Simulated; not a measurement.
A crystal relaxed with r2SCAN in a plane-wave code has space group R3m:H (No. 160) and a = 3.931 Å, c = 38.499 Å.

```csv
atom,site,x,y,z
P,3a,0.6667,0.3333,0.3322
P,3a,0.0000,0.0000,0.2511
As,3a,0.3333,0.6667,0.1678
As,3a,0.6667,0.3333,0.0823
Xx,3a,0.0000,0.0000,0.3125
Xx,3a,0.3333,0.6667,0.2315
Xx,3a,0.6667,0.3333,0.1458
Xx,3a,0.0000,0.0000,0.0602
```

r2SCAN gives a direct gap of 1.45 eV at Γ. HSE06 gives a direct gap of 1.90 eV at Γ. Meshes: r2SCAN 8×8×8, HSE06 4×4×4.

Question: Which element is Xx?
A. Al
B. Tl
C. Ga
D. In

Answer: C. Xx is Ga: Ga2AsP, ordered on the zincblende lattice (R3m) with 8 atoms a cell. Around P lie 4 Ga at 2.36–2.39 Å; around P lie 4 Ga at 2.37–2.39 Å; around As lie 4 Ga at 2.42–2.45 Å; around Ga lie 4 P at 2.37–2.39 Å; around Ga lie 3 P at 2.39 Å and 1 As at 2.45 Å; around Ga lie 4 As at 2.42–2.45 Å; around Ga lie 1 P at 2.36 Å and 3 As at 2.42 Å.

Note: simulated data, non-magnetic, for a generated structure that need not be the stable one.

The runs are scalar-relativistic, without spin-orbit coupling.

Run times: 6 timed runs behind this (inputs of 8 atoms) took 24 s to 4.3 min of wall time each (median 1.7 min), on 4 threads of Arm Neoverse V1. The hosts were shared with other jobs. The program was a development build.
